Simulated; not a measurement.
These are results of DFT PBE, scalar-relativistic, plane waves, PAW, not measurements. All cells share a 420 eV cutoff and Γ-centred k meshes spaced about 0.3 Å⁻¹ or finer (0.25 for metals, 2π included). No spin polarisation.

All energies are static (0 K, no zero-point motion).

Two forms of In₆GeO were relaxed alike.

A. Space group P-31m (No. 162), trigonal, a = 5.810 Å, c = 6.999 Å. Around In lie 1 O at 2.49 Å and 1 Ge at 2.86 Å; around Ge lie 6 In at 2.86 Å and 2 O at 3.50 Å; around O lie 6 In at 2.49 Å and 2 Ge at 3.50 Å.

B. Space group I-42m (No. 121), tetragonal, a = 7.426 Å, c = 7.169 Å. In on a site of symmetry m is surrounded by 1 O at 2.25 Å, 1 Ge at 2.87 Å, 2 In at 3.07 Å, 5 In at 3.55–3.71 Å and 1 Ge at 3.71 Å; In on a site of symmetry 222 is surrounded by 4 In at 3.07 Å, 6 In at 3.55–3.58 Å, 2 Ge at 3.71 Å and 2 O at 3.71 Å; Ge is surrounded by 4 In at 2.87 Å, 2 O at 3.58 Å and 8 In at 3.71 Å; O is surrounded by 4 In at 2.25 Å, 2 Ge at 3.58 Å and 4 In at 3.71 Å.

Question: Which form is favoured at zero pressure, and by what margin per atom?

Answer: B is lower, by 44 meV/atom. A has space group P-31m (No. 162), 25.6 Å³/atom and no gap on its mesh; B has space group I-42m (No. 121), 24.7 Å³/atom and no gap. Counting Ge or In atoms around O (for each partner element, those within 1.25 times its shortest distance or 1.15 times the sum of covalent radii, where it is the nearest in units of that sum or under 1.3; the shortest distance is added where it is long for a bond), A has O 6 from 2.5 Å and B has O 4. The denser one is the lower, and pressure would at first widen the difference. Both come from trial cells of a structure search.

B has imaginary phonons (to 30i cm⁻¹ on its k mesh, which matters in a metal), so it may be a saddle point. Other cells relaxed within their symmetry can be saddle points.

Wall times, where recorded: PBE cell relaxation (2 runs, 8 atoms), 2.8 to 8.3 min each on one thread; PBE phonon run, 13 min on 3 threads. They ran on Arm Neoverse V2. Launch command of the longest: `dft run input.yaml --threads 3 --pin off --max-ram 7680MiB --backend cpu --events-out ev --progress --plain --runs-dir out`. This isn't a like-for-like benchmark. The hosts were shared, and the program was a development build.
